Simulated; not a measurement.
4 guesses for Ca₂AgF and where they end

Computed with DFT PBE, scalar-relativistic, plane waves, PAW. All cells share a 420 eV cutoff and Γ-centred k meshes spaced at most about 0.3 Å⁻¹ (about 0.25 or finer for metals, 2π included). No spin polarisation in the final relaxations.

Each guess was relaxed in cell and atoms at zero pressure, within the symmetry of its start. Temperature and zero-point effects are left out. Coordination counts Ag or Ca atoms around F (for each partner element, those within 1.25 times its shortest distance or 1.15 times the sum of covalent radii, where it is the nearest in units of that sum or under 1.3; the shortest distance is added where it exceeds 1.18 times the sum of covalent radii).

```json
{"guess": "1", "made from": "La2MgAl type", "start group": "P4/mmm", "V start (Å³/atom)": "24.9", "end group": "P4/mmm", "V end (Å³/atom)": "22.7", "coordination at the end": "F 8 from 3.1 Å", "gap on mesh (eV)": "0", "E over the lowest end (meV/atom)": "161"}
{"guess": "2", "made from": "random cell", "start group": "P-3m1", "V start (Å³/atom)": "19.3", "end group": "P-3m1", "V end (Å³/atom)": "23.9", "coordination at the end": "F 6 from 2.8 Å", "gap on mesh (eV)": "0", "E over the lowest end (meV/atom)": "67"}
{"guess": "3", "made from": "RbYbO2 type", "start group": "R-3m", "V start (Å³/atom)": "16.7", "end group": "R-3m", "V end (Å³/atom)": "23.3", "coordination at the end": "F 6", "gap on mesh (eV)": "0", "E over the lowest end (meV/atom)": "0"}
{"guess": "4", "made from": "ScAuO2 type", "start group": "P6_3/mmc", "V start (Å³/atom)": "20.0", "end group": "?", "V end (Å³/atom)": "?", "coordination at the end": "?", "gap on mesh (eV)": "?", "E over the lowest end (meV/atom)": "?"}
```

Guess 4 as it starts:

```
Ca Ag F
1.0
     3.64390    0.00000    0.00000
    -1.82195    3.15571    0.00000
     0.00000    0.00000   13.89106
Ca Ag F
4 2 2
Direct
  0.33333 0.66667 0.08080
  0.66667 0.33333 0.58080
  0.33333 0.66667 0.41920
  0.66667 0.33333 0.91920
  0.33333 0.66667 0.25000
  0.66667 0.33333 0.75000
  0.00000 0.00000 0.00000
  0.00000 0.00000 0.50000
```

Problem. Fill in the missing row: what does this guess relax into, and where does it rank?

Solution. It ends in space group P6_3/mmc (No. 194), with a = 3.504 Å, c = 18.625 Å, 24.8 Å³/atom and no gap; its coordination is F 6. It lies 0.38 eV/atom over the lowest end, above guess 1 and so the highest of the set. Counting Ag or Ca atoms around F, this end and the lowest (guess 3) both have F 6.

Space group P6_3/mmc (No. 194). a = 3.504 Å, b = 3.504 Å, c = 18.625 Å, α = 90.00°, β = 90.00°, γ = 120.00°
| atom | site | symmetry | x | y | z |
| --- | --- | --- | --- | --- | --- |
| Ca | 4f | 3m. | 0.3333 | 0.6667 | 0.0921 |
| Ag | 2c | -6m2 | 0.3333 | 0.6667 | 0.2500 |
| F | 2a | -3m. | 0.0000 | 0.0000 | 0.0000 |

Energies over the elements count from the elements' standard structures at the same level (F₂ as a molecule), with no fitted energy shifts.

Problem. Is the lowest end bound against the elements?

Solution. Yes: its formation energy is −1.32 eV/atom. A negative formation energy is needed for stability but isn't enough: competing phases decide.

Cells relaxed within their symmetry can be saddle points. A lower structure may well exist outside this small set. Some candidate types were left out of the draw beforehand, so a known form may be missing.

Run times: 4 of the runs behind this (PBE cell relaxation; inputs of 4 to 8 atoms) took 29 to 72 s of wall time each, on one thread of Intel Xeon 6975P-C (Granite Rapids). Launch command: `dft run input.yaml --threads 1 --pin off --max-ram 2560MiB --backend cpu --events-out ev --progress --plain --runs-dir out`. The hosts were shared, and the program was a development build.
